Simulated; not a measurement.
Computed with DFT PBE, scalar-relativistic, plane waves, PAW. All cells share a 420 eV cutoff and Γ-centred k meshes spaced at most about 0.3 Å⁻¹ (about 0.25 or finer for metals, 2π included). Spin is collinear.

Each guess is relaxed in cell and atoms at zero pressure, on a coarse mesh first where it starts far from rest and then on a converged one. The steps can't lower the symmetry of the start, but it can rise. Energies are static (0 K, no zero-point motion).

Two unrelaxed guesses for ScInC4N4:

Guess 1.

```cif
data_structure
_symmetry_space_group_name_H-M 'P-43m'
_symmetry_Int_Tables_number 215
_cell_length_a 6.1078
_cell_length_b 6.1078
_cell_length_c 6.1078
_cell_angle_alpha 90.000
_cell_angle_beta 90.000
_cell_angle_gamma 90.000
_cell_volume 227.85
loop_
_atom_site_label
_atom_site_type_symbol
_atom_site_symmetry_multiplicity
_atom_site_Wyckoff_symbol
_atom_site_fract_x
_atom_site_fract_y
_atom_site_fract_z
_atom_site_occupancy
Sc1 Sc 1 a 0.00000 0.00000 0.00000 1
In1 In 1 b 0.50000 0.50000 0.50000 1
C1 C 4 e 0.19113 0.19113 0.19113 1
N1 N 4 e 0.30173 0.30173 0.30173 1
```

Guess 2.

```cif
data_structure
_symmetry_space_group_name_H-M 'P-43m'
_symmetry_Int_Tables_number 215
_cell_length_a 6.1095
_cell_length_b 6.1095
_cell_length_c 6.1095
_cell_angle_alpha 90.000
_cell_angle_beta 90.000
_cell_angle_gamma 90.000
_cell_volume 228.05
loop_
_atom_site_label
_atom_site_type_symbol
_atom_site_symmetry_multiplicity
_atom_site_Wyckoff_symbol
_atom_site_fract_x
_atom_site_fract_y
_atom_site_fract_z
_atom_site_occupancy
Sc1 Sc 1 b 0.50000 0.50000 0.50000 1
In1 In 1 a 0.00000 0.00000 0.00000 1
C1 C 4 e 0.18909 0.18909 0.18909 1
N1 N 4 e 0.29966 0.29966 0.29966 1
```

Task: Where do they end, and which end is lower?

Result: Guess 2 ends lower, by 127 meV/atom. Guess 1: P-43m at 22.8 Å³/atom → P-43m at 26.0 Å³/atom; Guess 2: P-43m at 22.8 Å³/atom → P-43m at 25.3 Å³/atom. The shortest distance is 1.18 Å (C–N) in the end of guess 1 and 1.18 Å (C–N) in the end of guess 2. End of guess 1. Conventional cell: a = 6.384 Å. Around Sc lie 4 C at 2.26 Å; In has 4 N at 2.08 Å; C has 1 N at 1.18 Å and 1 Sc at 2.26 Å; N has 1 C at 1.18 Å and 1 In at 2.08 Å. End of guess 2. Conventional cell: a = 6.324 Å. Sc is surrounded by 4 N at 2.13 Å; In is surrounded by 4 C at 2.16 Å; C is surrounded by 1 N at 1.18 Å and 1 In at 2.16 Å; around N lie 1 C at 1.18 Å and 1 Sc at 2.13 Å.

Ends held by symmetry can be saddle points. Even the lowest of the cells shown lies +0.30 eV/atom against the elements. Another magnetic order may lie lower. Some structure types and database cells were kept out of the candidates from the start, so a known form may be missing.
